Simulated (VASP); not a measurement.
Set up this calculation in VASP 6.6.1, as the native input.

* Task: single point
* Functional: PBE
* Potentials or basis: VASP PAW PBE potentials, release 64 (B, P)
* Cutoff: 520 eV
* k mesh: 18 × 18 × 1
* Occupations: gaussian, width 0.1 eV
* Spin: no spin polarisation
* Dipole correction: yes
* Further INCAR settings: ALGO = Fast; EDIFF = 1e-07; NBANDS = 14

The structure of BP2 lies in POSCAR:

```
BP2
1.0
    2.9756425603     -0.0000000029      0.0000000000
   -1.4878212776      2.5769820512      0.0000000000
    0.0000000000      0.0000000000     29.0535305079
B P
1 2
Direct
    0.0000000000      0.0000000000      0.2757240856
    0.6666666667      0.3333333333      0.3162847576
    0.3333333333      0.6666666667      0.2351634136
```

The cell was built by a generator and needn't be a form met in nature.

The cell isn't the ideal one: species swapped into a sheet of the CoS2 type.

These files were run (other wordings do the same):

INCAR

```
SYSTEM = BP2
PREC     = Accurate       ! precision mode
ENCUT    = 520            ! plane-wave cutoff, eV
EDIFF    = 1E-7           ! SCF threshold, eV
ISMEAR   = 0              ! smearing method
SIGMA    = 0.1            ! smearing width, eV
LREAL    = .False.        ! projectors in reciprocal space
LASPH    = .True.         ! aspherical terms in the spheres
NELM     = 100            ! most SCF steps
ALGO     = Fast           ! electronic algorithm
ISIF     = 2              ! what is computed and relaxed
LWAVE    = .False.        ! write WAVECAR
LCHARG   = .False.        ! write CHGCAR
LDIPOL   = .True.       
IDIPOL   = 3            
DIPOL    = 0.5 0.5 0.276
GGA      = PE             ! functional
NBANDS   = 14             ! bands
```

KPOINTS

```
regular mesh
0
Gamma
  18 18 1
  0 0 0
```

Potentials or basis: VASP PAW PBE potentials, release 64 (B, P).

Command:

```bash
$ cat potpaw_PBE.64/B/POTCAR potpaw_PBE.64/P/POTCAR > POTCAR
$ mpirun -np 1 vasp_std > vasp.out
```

Results of the run:

```yaml
Largest_force: 0.029 eV/Å
Band_gap_on_the_k_mesh: none (metal or under the smearing width)
```

Wall time 110 s on 1 thread of Intel(R) Xeon(R) 6975P-C (Granite Rapids), with other jobs on the host, peak memory 0.39 GiB.
